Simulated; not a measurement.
The computed numbers are results of PBEsol, scalar-relativistic (no spin polarisation) in a plane-wave PAW code at 420 eV, 10×10×6 k-mesh, Gaussian smearing of 0.05 eV; PAW files: the program's generated set soft_2.

A crystal of composition XN, relaxed at this level of theory, gives this pattern between 10° and 80°.

Cu Kα1 powder pattern (kinematic, no thermal factors).
| 2θ (°) | relative intensity |
| --- | --- |
| 30.66 | 22 |
| 30.77 | 11 |
| 34.48 | 100 |
| 43.99 | 27 |
| 54.71 | 22 |
| 57.00 | 23 |
| 63.85 | 4 |
| 64.03 | 17 |
| 64.09 | 2 |
| 66.29 | 15 |
| 72.54 | 2 |
| 72.71 | 5 |

Question: Which lattice and cell does the pattern come from?

Answer: Hexagonal, space group P6_3/mmc (No. 194), a = 3.353 Å, b = 3.353 Å, c = 5.827 Å, α = 90.00°, β = 90.00°, γ = 120.00°. The line positions fix the lattice at most, not the space group, and lines under 1 % of the strongest aren't listed; this is the group of the computed cell.

The calculation on XN, where X is one element, gave:

- Band gap: zero (semimetal)
- Density of states at the Fermi level: about 0.02 states/(eV·atom) (so small a value isn't resolved on this mesh)
- Formation energy from the elements (0 K, uncorrected): -1.66 eV/atom
- Bulk modulus (Birch–Murnaghan): 163 GPa
- Pressure derivative B0′: 4.1

Sites: X on 2c, N on 2a.

Question: Which element is X?
A. Y
B. Sr
C. Rb
D. Nb

Answer: A. X is Y, so the compound is YN.

This is a trial structure; measured cells of the compound in the Crystallography Open Database are in space group Fm-3m (rock salt).

Wall-clock times with 4 atoms in the input, where recorded: PBEsol single point, 3.1 s; PBEsol fixed-volume relaxation (4 runs), 4.3 to 4.6 s each. They ran on 4 threads (processor not recorded). This isn't a like-for-like benchmark. The program was a development build.
